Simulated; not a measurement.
Ba₃Si in the antiAuCu3 structure

Method: PBE, scalar-relativistic; no spin polarisation; PAW, 420 eV, Γ-centred 6×6×6 mesh, 0.05 eV Gaussian smearing. The datasets are the program's generated set soft_2.

```yaml
crystal:
  lattice:
    - [5.38336, 0.00000, 0.00000]
    - [0.00000, 5.38336, 0.00000]
    - [0.00000, 0.00000, 5.38336]
  atoms:
    - { symbol: Ba, position: [0.00000, 0.50000, 0.50000] }
    - { symbol: Ba, position: [0.50000, 0.50000, 0.00000] }
    - { symbol: Ba, position: [0.50000, 0.00000, 0.50000] }
    - { symbol: Si, position: [0.00000, 0.00000, 0.00000] }
```

The structure was built from a prototype; whether the compound forms in it isn't claimed.

The geometry was relaxed with PBE and stays fixed; the gap of the first row includes a band path, the others are on their meshes. A negative pressure means that the level wants a smaller cell.

```json
{"level": "PBE", "k-mesh": "6×6×6", "gap (eV)": "metal", "P (GPa)": "0.0", "rough cost (core-min)": "–"}
{"level": "PBE with spin–orbit coupling", "k-mesh": "6×6×6", "gap (eV)": "metal", "P (GPa)": "0.0", "rough cost (core-min)": "0.8"}
{"level": "r²SCAN", "k-mesh": "6×6×6, 500 eV", "gap (eV)": "metal", "P (GPa)": "0.0", "rough cost (core-min)": "0.28"}
{"level": "PBEsol", "k-mesh": "6×6×6", "gap (eV)": "metal", "P (GPa)": "-1.5", "rough cost (core-min)": "0.08"}
```

Question: What do the gap and the pressure become under LDA (6×6×6)?

Answer: Gap zero (metallic), pressure -2.5 GPa; cost roughly 5 core-seconds.

**Reading the ladder.**

To first order a pressure P at this geometry moves the equilibrium volume by ΔV/V ≈ P/B0, with B0 = 17.9 GPa from PBE's equation of state: PBEsol −1.54/17.9 = −8.6 %, about 35.6 Å³/atom (from 39.00). These are estimates, not relaxations, and those over 6 % overshoot where the cell shrinks, since it stiffens.

The pressures rise from LDA over PBEsol to PBE. The gradient terms favour an uneven density and so weaken the binding; PBEsol's are smaller than PBE's, and LDA has none.

Pressures are a third of the stress tensor's trace; costs are rough, on shared cores (Arm Neoverse V2).
